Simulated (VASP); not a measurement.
# GeH (P-3m1) in VASP: settings compared, part 2 of 3

VASP 6.6.1.

## Step 3: Phonons, PBE

This run uses another cell than the first one, of 20.30 Å³/atom, 1.151 times its volume.

Contents of POSCAR:

```
GeH
1.0
    4.0701620000      0.0000000000      0.0000000000
   -2.0350810000      3.5248640000      0.0000000000
    0.0000000000      0.0000000000      5.6600130000
Ge H
2 2
Direct
    0.3333330000      0.6666670000      0.5648020000
    0.6666670000      0.3333330000      0.4351980000
    0.3333330000      0.6666670000      0.8386330000
    0.6666670000      0.3333330000      0.1613670000
```

Contents of INCAR.step1:

```
ALGO     = Normal         # electronic algorithm
EDIFF    = 1E-8           # SCF threshold, eV
EDIFFG   = -0.002         # ionic threshold
ENCUT    = 600            # plane-wave cutoff, eV
GGA      = PE             # functional
IBRION   = 2              # ionic algorithm
ISIF     = 3              # what is computed and relaxed
ISMEAR   = 0              # smearing method
LASPH    = True           # aspherical terms in the spheres
LCHARG   = False          # write CHGCAR
LREAL    = False          # projectors in reciprocal space
LWAVE    = False          # write WAVECAR
NELM     = 100            # most SCF steps
NSW      = 40             # ionic steps
PREC     = Accurate       # precision mode
SIGMA    = 0.05           # smearing width, eV
```

Contents of INCAR.step2:

```
ALGO     = Normal         # electronic algorithm
EDIFF    = 1E-8           # SCF threshold, eV
ENCUT    = 600            # plane-wave cutoff, eV
GGA      = PE             # functional
IBRION   = 6              # ionic algorithm
ISIF     = 2              # what is computed and relaxed
ISMEAR   = 0              # smearing method
LASPH    = True           # aspherical terms in the spheres
LCHARG   = False          # write CHGCAR
LREAL    = False          # projectors in reciprocal space
LWAVE    = False          # write WAVECAR
NELM     = 100            # most SCF steps
NFREE    = 2            
NSW      = 1              # ionic steps
POTIM    = 0.015          # step
PREC     = Accurate       # precision mode
SIGMA    = 0.05           # smearing width, eV
```

Contents of KPOINTS:

```
k-points
0
Gamma
  9 9 6
```

Potentials or basis: VASP PAW PBE potentials, release 64 (Ge_d, H).

Run with:

```sh
> cat potpaw_PBE.64/Ge_d/POTCAR potpaw_PBE.64/H/POTCAR > POTCAR
> cp INCAR.step1 INCAR
> mpirun -np 1 vasp_std > vasp.out
> cp CONTCAR POSCAR
> cp INCAR.step2 INCAR
> mpirun -np 1 vasp_std > vasp.out
```

OUTCAR:

```text
EDIFF = 1E-8
   ENCUT = 600
   GGA = PE
   IBRION = 6
   ISIF = 2
   ISMEAR = 0
   LASPH = True
   LREAL = False
   NELM = 100
   NFREE = 2
   NSW = 1
   POTIM = 0.015
   PREC = Accurate

 ion  position               nearest neighbor table
   1  0.333  0.667  0.562-   3 1.55   2 2.46   2 2.46   2 2.46
   2  0.667  0.333  0.438-   4 1.55   1 2.46   1 2.46   1 2.46
   3  0.333  0.667  0.824-   1 1.55
   4  0.667  0.333  0.176-   2 1.55

  LATTYP: Found a hexagonal cell.
 ALAT       =     4.0698776293
 C/A-ratio  =     1.4551597654

  Lattice vectors:

 A1 = (   4.0698776293,  -0.0000000000,   0.0000000000)
 A2 = (  -2.0349388146,   3.5246177276,  -0.0000000000)
 A3 = (   0.0000000000,   0.0000000000,   5.9223221763)

Analysis of symmetry for initial positions (statically):
=====================================================================
 Subroutine PRICEL returns:
 Original cell was already a primitive cell.
[... 1057 lines left out ...]
  FREE ENERGIE OF THE ION-ELECTRON SYSTEM (eV)
  ---------------------------------------------------
  free  energy   TOTEN  =       -15.4206890729 eV

  energy  without entropy=      -15.4206890729  energy(sigma->0) =      -15.42068907

 INTERNAL STRAIN TENSORS FROM DISPLACED ATOMS
 ============================================

 INTERNAL STRAIN TENSOR FOR ION    1 for displacements in x,y,z  (eV/Angst):
          X           Y           Z          XY          YZ          ZX
  --------------------------------------------------------------------------------
  x    -0.00000     0.00000    -0.00000    -7.19856     0.00000    -5.66892
  y    -7.19856     7.19856     0.00000     0.00000    -5.66891     0.00000
  z    -5.57501    -5.57502    16.60089     0.00000     0.00000     0.00000

 INTERNAL STRAIN TENSOR FOR ION    4 for displacements in x,y,z  (eV/Angst):
          X           Y           Z          XY          YZ          ZX
  --------------------------------------------------------------------------------
  x     0.00000    -0.00000    -0.00000     0.18886    -0.00000     2.63841
  y     0.18886    -0.18886     0.00000    -0.00000     2.63841    -0.00000
  z    -0.45657    -0.45657    22.99906    -0.00000     0.00000     0.00000

 Eigenvectors and eigenvalues of the dynamical matrix
 ----------------------------------------------------

   1 f  =   60.431132 THz   379.700000 2PiTHz 2015.765583 cm-1   249.922967 meV
             X         Y         Z           dx          dy          dz
     -0.000002  2.349746  3.328548     0.000000   -0.000000   -0.082367
      2.034941  1.174871  2.593774    -0.000000   -0.000000   -0.082367
     -0.000002  2.349746  4.878493    -0.000000    0.000000    0.702293
      2.034941  1.174871  1.043829     0.000000    0.000000    0.702293
[... 71 lines left out ...]
  12 f/i=    0.022455 THz     0.141087 2PiTHz    0.749006 cm-1     0.092865 meV
             X         Y         Z           dx          dy          dz
     -0.000002  2.349746  3.328548     0.000035    0.702154   -0.000000
      2.034941  1.174871  2.593774     0.000035    0.702154   -0.000000
     -0.000002  2.349746  4.878493     0.000004    0.083549   -0.000000
      2.034941  1.174871  1.043829     0.000004    0.083549   -0.000000

 ELASTIC MODULI CONTR FROM IONIC RELAXATION (kBar)
 Direction    XX          YY          ZZ          XY          YZ          ZX
 --------------------------------------------------------------------------------
 XX        -170.4155     18.9589    -42.8939     -0.0000   -112.9774     -0.0000
 YY          18.9589   -170.4156    -42.8939      0.0000    112.9774      0.0000
 ZZ         -42.8939    -42.8939  -1425.8699     -0.0000      0.0000     -0.0000
 XY          -0.0000      0.0000     -0.0000    -94.6872     -0.0000   -112.9776
 YZ        -112.9774    112.9774      0.0000     -0.0000   -269.2687     -0.0000
 ZX          -0.0000      0.0000     -0.0000   -112.9776     -0.0000   -269.2691
 --------------------------------------------------------------------------------
```

Wall time 54 min (1 thread of Intel Xeon Platinum 8488C (Sapphire Rapids), shared host); peak memory 0.8 GiB.

Results:

```
Relaxed volume                                          : 21.24 Å³/atom
Relaxed cell                                            : a = 4.070 Å, b = 4.070 Å, c = 5.922 Å, α = 90.00°, β = 90.00°, γ = 120.00°
Space group after relaxing (to 0.05 Å)                  : P-3m1 (No. 164)
Highest phonon frequency at Γ, LO-TO splitting left out : 2016 cm⁻¹
```

Step by step:
| step | energy change (eV) | largest force (eV/Å) | pressure (GPa) | volume (Å³) |
| --- | --- | --- | --- | --- |
| 1 | 0.0000 | 0.0059 | 0.05 | 81.20 |
| 2 | 0.0000 | 0.0117 | 0.02 | 81.28 |
| 3 | 0.0000 | 0.0218 | -0.04 | 81.42 |
| 4 | 0.0000 | 0.0193 | -0.05 | 81.44 |
| 5 | -0.0001 | 0.0169 | -0.05 | 81.51 |
| 6 | -0.0001 | 0.0428 | -0.06 | 81.66 |
| 7 | -0.0001 | 0.0293 | -0.07 | 81.58 |
| 8 | -0.0001 | 0.0289 | -0.06 | 81.59 |
| 9 | -0.0001 | 0.0275 | -0.05 | 81.62 |
| 10 | -0.0002 | 0.0248 | -0.04 | 81.69 |
| 11 | -0.0004 | 0.0196 | -0.01 | 81.82 |
| 12 | -0.0006 | 0.0093 | 0.04 | 82.07 |
| 13 | -0.0008 | 0.0105 | 0.16 | 82.58 |
| 14 | -0.0009 | 0.0172 | 0.19 | 82.75 |
| 15 | -0.0009 | 0.0179 | 0.19 | 82.87 |
| 16 | -0.0011 | 0.0199 | 0.14 | 83.22 |
| 17 | -0.0013 | 0.0231 | 0.07 | 83.91 |
| 18 | -0.0014 | 0.0279 | -0.05 | 85.30 |
| 19 | -0.0014 | 0.0242 | -0.01 | 84.82 |
| 20 | -0.0014 | 0.0163 | 0.01 | 84.99 |
| 21 | -0.0014 | 0.0039 | 0.00 | 84.94 |
| 22 | -0.0014 | 0.0033 | 0.00 | 84.93 |
| 23 | -0.0014 | 0.0024 | 0.00 | 84.94 |
| 24 | -0.0014 | 0.0010 | 0.00 | 84.95 |

Final structure:
```
CELL_PARAMETERS angstrom
4.06988 0.00000 0.00000
-2.03494 3.52462 0.00000
0.00000 0.00000 5.92232
ATOMIC_POSITIONS crystal
Ge 0.33333 0.66667 0.56203
Ge 0.66667 0.33333 0.43797
H 0.33333 0.66667 0.82375
H 0.66667 0.33333 0.17625
```

Phonon frequencies in cm⁻¹ (negative: imaginary):
| q point | frequencies |
| --- | --- |
| (0.000, 0.000, 0.000) | -1 -1 0 222 284 284 465 465 674 674 2009 2016 |

## Step 4: Phonons, LDA

This run uses another cell than the first one, of 16.18 Å³/atom, 0.917 times its volume.

Contents of POSCAR:

```
GeH
1.0
    3.9865600000      0.0000000000      0.0000000000
   -1.9932800000      3.4524630000      0.0000000000
    0.0000000000      0.0000000000      4.7037620000
Ge H
2 2
Direct
    0.3333330000      0.6666670000      0.5769070000
    0.6666670000      0.3333330000      0.4230930000
    0.3333330000      0.6666670000      0.9054500000
    0.6666670000      0.3333330000      0.0945500000
```

Contents of INCAR.step1:

```
SYSTEM = GeH
PREC = Accurate ; ENCUT = 600
EDIFF = 1E-8 ; ISMEAR = 0
SIGMA = 0.05 ; LREAL = .FALSE.
LASPH = .TRUE. ; NELM = 60
ALGO = Fast ; ISIF = 3
LWAVE = .FALSE. ; LCHARG = .FALSE.
IBRION = 2 ; NSW = 40
EDIFFG = -0.002
```

Contents of INCAR.step2:

```
SYSTEM = GeH
PREC = Accurate ; ENCUT = 600
EDIFF = 1E-8 ; ISMEAR = 0
SIGMA = 0.05 ; LREAL = .FALSE.
LASPH = .TRUE. ; NELM = 60
ALGO = Fast ; ISIF = 2
LWAVE = .FALSE. ; LCHARG = .FALSE.
IBRION = 6 ; NFREE = 2
POTIM = 0.015 ; NSW = 1
```

Contents of KPOINTS:

```
Automatic mesh
0
G
  9 9 6
  0 0 0
```

Potentials or basis: VASP PAW LDA potentials, release 64 (Ge_d, H).

Run with:

```sh
> cat potpaw_LDA.64/Ge_d/POTCAR potpaw_LDA.64/H/POTCAR > POTCAR
> cp INCAR.step1 INCAR
> mpirun -np 1 vasp_std > vasp.out
> cp CONTCAR POSCAR
> cp INCAR.step2 INCAR
> mpirun -np 1 vasp_std > vasp.out
```

OUTCAR:

```text
SYSTEM = GeH
   PREC = Accurate
   ENCUT = 600
   EDIFF = 1E-8
   ISMEAR = 0
   LREAL = .FALSE.
   LASPH = .TRUE.
   NELM = 60
   ISIF = 2
   IBRION = 6
   NFREE = 2
   POTIM = 0.015
   NSW = 1

 ion  position               nearest neighbor table
   1  0.333  0.667  0.578-   3 1.55   2 2.41   2 2.41   2 2.41
   2  0.667  0.333  0.422-   4 1.55   1 2.41   1 2.41   1 2.41
   3  0.333  0.667  0.912-   1 1.55
   4  0.667  0.333  0.088-   2 1.55

  LATTYP: Found a hexagonal cell.
 ALAT       =     3.9884510673
 C/A-ratio  =     1.1594943055

  Lattice vectors:

 A1 = (   3.9884510673,   0.0000000000,   0.0000000000)
 A2 = (  -1.9942255336,   3.4541007133,   0.0000000000)
 A3 = (   0.0000000000,   0.0000000000,   4.6245863001)

Analysis of symmetry for initial positions (statically):
=====================================================================
 Subroutine PRICEL returns:
 Original cell was already a primitive cell.

 Routine SETGRP: Setting up the symmetry group for a
 hexagonal supercell.

 Subroutine GETGRP returns: Found 12 space group operations
 (whereof 12 operations were pure point group operations)
 out of a pool of 24 trial point group operations.

The static configuration has the point symmetry D_3d.

Analysis of symmetry for dynamics (positions and initial velocities):
=====================================================================
 Subroutine PRICEL returns:
 Original cell was already a primitive cell.

 Routine SETGRP: Setting up the symmetry group for a
 hexagonal supercell.
[... 468 lines left out ...]
  ext. energy  EPLUGINS =         0.00000000
  ---------------------------------------------------
  free energy    TOTEN  =       -16.87378652 eV

  energy without entropy =      -16.87378652  energy(sigma->0) =      -16.87378652

 E-fermi :   2.1424     XC(G=0):  -9.1975

 val. band max:        1.9251414331   @ k =   0.0000   0.0000   0.5000
 cond. band min:       2.8063646456   @ k =   0.0000   0.0000   0.5000
 fundamental gap:      0.8812232125
 Fermi energy:         2.1423531231

 k-point     1 :       0.0000    0.0000    0.0000
  band No.  band energies     occupation
      1     -22.2839      2.00000
      2     -22.2839      2.00000
      3     -22.2063      2.00000
      4     -22.2063      2.00000
      5     -22.1813      2.00000
      6     -22.1236      2.00000
[... 505 lines left out ...]
      6     -22.1015      2.00000
[... 11 lines left out ...]
     18       7.1792      0.00000
     19       7.8633      0.00000

 [... further k-points ...]
[... 5 lines left out ...]
  --------------------------------------------------------------------------------------
  -------------------------------------------------------------------------------------
  Total       -0.0071947     -0.0071947      0.3553411     -0.0000000      0.0000000      0.0000000
  in kB       -0.1809295     -0.1809295      8.9360157     -0.0000000      0.0000000      0.0000000
  external PRESSURE =       2.8580522 kB  Pullay stress =       0.0000000 kB
[... 19 lines left out ...]
  FREE ENERGIE OF THE ION-ELECTRON SYSTEM (eV)
  ---------------------------------------------------
  free  energy   TOTEN  =       -16.8737865168 eV

  energy  without entropy=      -16.8737865168  energy(sigma->0) =      -16.87378652

 INTERNAL STRAIN TENSORS FROM DISPLACED ATOMS
 ============================================

 INTERNAL STRAIN TENSOR FOR ION    1 for displacements in x,y,z  (eV/Angst):
          X           Y           Z          XY          YZ          ZX
  --------------------------------------------------------------------------------
  x     0.00000     0.00000     0.00000    -8.43661     0.00000    -6.33176
  y    -8.43661     8.43661    -0.00000     0.00000    -6.33177     0.00000
  z    -6.16394    -6.16395    16.88441    -0.00000     0.00000    -0.00000

 INTERNAL STRAIN TENSOR FOR ION    4 for displacements in x,y,z  (eV/Angst):
          X           Y           Z          XY          YZ          ZX
  --------------------------------------------------------------------------------
  x     0.00000     0.00000     0.00000     0.38265     0.00000     2.28601
  y     0.38265    -0.38265     0.00000     0.00000     2.28601     0.00000
  z    -0.81800    -0.81800    22.90874     0.00000     0.00000     0.00000

 Eigenvectors and eigenvalues of the dynamical matrix
 ----------------------------------------------------

   1 f  =   60.786988 THz   381.935907 2PiTHz 2027.635649 cm-1   251.394667 meV
             X         Y         Z           dx          dy          dz
     -0.000002  2.302735  2.672047     0.000000    0.000000    0.075934
      1.994228  1.151366  1.952539    -0.000000   -0.000000   -0.075934
     -0.000002  2.302735  4.217418    -0.000000   -0.000000   -0.703018
      1.994228  1.151366  0.407168     0.000000   -0.000000    0.703018
[... 71 lines left out ...]
  12 f/i=    0.008890 THz     0.055856 2PiTHz    0.296531 cm-1     0.036765 meV
             X         Y         Z           dx          dy          dz
     -0.000002  2.302735  2.672047     0.000723   -0.702342    0.000000
      1.994228  1.151366  1.952539     0.000723   -0.702342    0.000000
     -0.000002  2.302735  4.217418     0.000084   -0.081950    0.000000
      1.994228  1.151366  0.407168     0.000084   -0.081950    0.000000

 ELASTIC MODULI CONTR FROM IONIC RELAXATION (kBar)
 Direction    XX          YY          ZZ          XY          YZ          ZX
 --------------------------------------------------------------------------------
 XX        -271.4738     51.8437    -15.0558      0.0000   -167.9497      0.0000
 YY          51.8437   -271.4740    -15.0559     -0.0000    167.9498     -0.0000
 ZZ         -15.0558    -15.0559  -1822.7065      0.0000     -0.0000      0.0000
 XY           0.0000     -0.0000      0.0000   -161.6588      0.0000   -167.9497
 YZ        -167.9497    167.9498     -0.0000      0.0000   -287.8011      0.0000
 ZX           0.0000     -0.0000      0.0000   -167.9497      0.0000   -287.8010
 --------------------------------------------------------------------------------
```

Wall time 71 min (1 thread of AMD EPYC 7R43 (Zen 3), shared host); peak memory 0.55 GiB.

Results:

| Quantity | Value |
| --- | --- |
| Relaxed volume | 15.93 Å³/atom |
| Relaxed cell | a = 3.988 Å, b = 3.988 Å, c = 4.625 Å, α = 90.00°, β = 90.00°, γ = 120.00° |
| Space group after relaxing (to 0.05 Å) | P-3m1 (No. 164) |
| Highest phonon frequency at Γ, LO-TO splitting left out | 2028 cm⁻¹ |

The path:
```tsv
step	energy change (eV)	largest force (eV/Å)	pressure (GPa)	volume (Å³)
1	0.0000	0.0129	-0.12	64.74
2	-0.0001	0.0157	0.03	64.62
3	-0.0001	0.0162	0.01	64.62
4	-0.0001	0.0172	-0.01	64.61
5	-0.0001	0.0191	0.02	64.58
6	-0.0001	0.0198	0.01	64.58
7	-0.0001	0.0212	0.05	64.56
8	-0.0002	0.0141	0.02	64.53
9	-0.0002	0.0407	-0.02	64.49
10	-0.0002	0.0373	-0.01	64.48
11	-0.0003	0.0279	-0.02	64.45
12	-0.0004	0.0208	-0.02	64.39
13	-0.0004	0.0510	-0.02	64.27
14	-0.0004	0.0336	-0.01	64.34
15	-0.0005	0.0302	-0.03	64.31
16	-0.0006	0.0202	-0.08	64.23
17	-0.0006	0.0135	-0.15	64.06
18	-0.0007	0.0133	-0.05	63.93
19	-0.0007	0.0135	-0.09	63.91
20	-0.0007	0.0133	-0.06	63.88
21	-0.0007	0.0134	-0.02	63.81
22	-0.0007	0.0129	-0.03	63.79
23	-0.0007	0.0134	-0.01	63.76
24	-0.0007	0.0134	0.02	63.70
25	-0.0007	0.0140	-0.04	63.74
26	-0.0007	0.0135	0.00	63.72
27	-0.0008	0.0044	-0.03	63.73
28	-0.0008	0.0037	-0.02	63.73
29	-0.0008	0.0145	-0.04	63.75
30	-0.0008	0.0055	0.00	63.74
31	-0.0008	0.0042	-0.03	63.74
32	-0.0008	0.0044	-0.03	63.74
33	-0.0008	0.0037	-0.02	63.72
34	-0.0008	0.0031	0.00	63.71
35	-0.0008	0.0033	-0.01	63.71
36	-0.0008	0.0038	0.01	63.71
37	-0.0008	0.0014	0.01	63.71
```

Final structure:
```
Ge H
1.0
     3.98845    0.00000    0.00000
    -1.99423    3.45410    0.00000
     0.00000    0.00000    4.62459
Ge H
2 2
Direct
  0.33333 0.66667 0.57779
  0.66667 0.33333 0.42221
  0.33333 0.66667 0.91196
  0.66667 0.33333 0.08804
```

Phonon frequencies in cm⁻¹ (negative: imaginary):
```csv
q point,frequencies
"(0.000, 0.000, 0.000)",0 0 0 226 299 299 446 446 668 668 2009 2028
```

(Part 2 of 3 ends here.)
